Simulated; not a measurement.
CsCl-type TlBr

The computed numbers are results of PBE, scalar-relativistic (no spin polarisation) in a plane-wave PAW code at 420 eV, Γ-centred 6×6×3 mesh, 0.05 eV Gaussian smearing; PAW files: the program's generated set soft_2.

```yaml
crystal:
  lattice:
    - [4.05200, 0.00000, 0.00000]
    - [0.00000, 4.05200, 0.00000]
    - [0.00000, 0.00000, 8.10399]
  atoms:
    - { symbol: Tl, position: [0.00000, 0.00000, 0.00000] }
    - { symbol: Br, position: [0.50000, 0.50000, 0.25000] }
    - { symbol: Tl, position: [0.00000, 0.00000, 0.50000] }
    - { symbol: Br, position: [0.50000, 0.50000, 0.75000] }
```

The compound is reported in the structure type of the start.

The cell above (space group Pm-3m at a tolerance of 0.05 Å) comes from a relaxation within its symmetry on a finer mesh. All atoms were then moved at random (spread 0.15 Å) and the cell was relaxed without symmetry.

Q: What does it relax into?

A: Nothing lower is found: the energy ends 0.2 meV/atom over the undisturbed cell, though at a tolerance of 0.05 Å the end reads as P1, so the landscape is flat or the relaxation stopped short. The test covers only distortions that fit this cell.

```tsv
step (a selection, trial steps included)	E − E(end) (meV/atom)
1	15.0
2	3.2
3	0.7
4	0.4
5	0.2
6	0.0
7	0.0
```

These numbers lack spin–orbit coupling.

Wall time of the runs with 4 atoms in the input, where recorded: PBE single point, 1.8 s; PBE cell relaxation, 61 s. They ran on 2 threads of Arm Neoverse V2. Launch command: `dft run input.yaml --threads 2 --pin off --max-ram 2662MiB --backend cpu --events-out ev --progress --plain --runs-dir out`. Each time covers all that its run computed. The hosts were shared, so the times are rough. The program was a development build.
